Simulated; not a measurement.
A relaxation computed with an electronic-structure code, from input to last step.

```yaml
crystal:
  lattice:
    - [3.7267679171, 0.0, 0.0]
    - [-1.8633839586, 3.2274756902, 0.0]
    - [0.0, 0.0, 32.0]
  atoms:
    - { symbol: Eu, position: [0.0, 0.0, 0.5069619406], spin: 7.42 }
    - { symbol: F, position: [0.3333333333, 0.6666666667, 0.5421143155] }
    - { symbol: Cl, position: [0.3333333333, 0.6666666667, 0.4509237439] }
  periodic: [true, true, false]
basis:
  ecutwfc: 420
kpoints:
  mp_grid: { grid: [9, 9, 1] }
  band_path:
    path:
      - [0, 0, 0]
      - [0.5, 0, 0]
      - [0.3333333333333, 0.3333333333333, 0]
      - [0, 0, 0]
    npoints: 8
hamiltonian:
  xc: pbe
  dispersion: d3bj
  hubbard: { sites: [{ species: Eu, l: f, u_eff: 6.0 }] }
scf:
  occupations: { method: gaussian, width: 0.02 }
  lower_state_search: "off"
output:
  forces: true
  stress: true
  eigenvalues: true
  populations: true
  write_density: true
  write_potential: true
  elf: true
  volumetric_format: npy
magnetization:
  spin_polarized: true
relax:
  adjacent_minimum: "off"
  f_tol: 0.01
  max_steps: 40
```

```bash
dft run input.yaml --threads 4 --pin off --max-ram 10240MiB --backend cpu --events-out ev --progress --plain --runs-dir out
```

Level of theory: DFT PBE+U+D3(BJ), scalar-relativistic, plane waves, PAW.

Of 4 frames 4 are shown, positions in Å and forces in eV/Å; the SCF threshold varies from step to step.

```xyz
3
Lattice="3.7268 0.0000 0.0000 -1.8634 3.2275 0.0000 0.0000 0.0000 32.0000" Properties=species:S:1:pos:R:3:forces:R:3 pbc="T T F" step=1 free_energy_over_end_meV_per_atom=4.22
Eu    0.0000    0.0000   16.2228    0.0000    0.0000    0.0430
F     0.0000    2.1517   17.3477    0.0000    0.0000    0.3020
Cl    0.0000    2.1517   14.4296    0.0000    0.0000   -0.3440
3
Lattice="3.7268 0.0000 0.0000 -1.8634 3.2275 0.0000 0.0000 0.0000 32.0000" Properties=species:S:1:pos:R:3:forces:R:3 pbc="T T F" step=2 free_energy_over_end_meV_per_atom=5.60 taken_back
Eu    0.0000    0.0000   16.2263    0.0000    0.0000   -0.0790
F     0.0000    2.1517   17.4326    0.0000    0.0000   -0.3090
Cl    0.0000    2.1517   14.3411    0.0000    0.0000    0.3880
3
Lattice="3.7268 0.0000 0.0000 -1.8634 3.2275 0.0000 0.0000 0.0000 32.0000" Properties=species:S:1:pos:R:3:forces:R:3 pbc="T T F" step=3 free_energy_over_end_meV_per_atom=0.01
Eu    0.0000    0.0000   16.2248    0.0000    0.0000   -0.0260
F     0.0000    2.1517   17.3877    0.0000    0.0000    0.0020
Cl    0.0000    2.1517   14.3875    0.0000    0.0000    0.0240
3
Lattice="3.7268 0.0000 0.0000 -1.8634 3.2275 0.0000 0.0000 0.0000 32.0000" Properties=species:S:1:pos:R:3:forces:R:3 pbc="T T F" step=4 free_energy_over_end_meV_per_atom=0.00
Eu    0.0000    0.0000   16.2234    0.0000    0.0000   -0.0020
F     0.0000    2.1517   17.3872    0.0000    0.0000    0.0000
Cl    0.0000    2.1517   14.3894    0.0000    0.0000    0.0020
```

Time: 34 s on 4 threads of INTEL(R) XEON(R) PLATINUM 8581C CPU @ 2.10GHz (Emerald Rapids), with other jobs on the host, peak memory 0.96 GiB.

The state reached may not be the lowest one. Spin-orbit coupling is left out, which matters for the bands of heavy elements. The sheet is a generated trial structure of the 1H type, which may not exist.
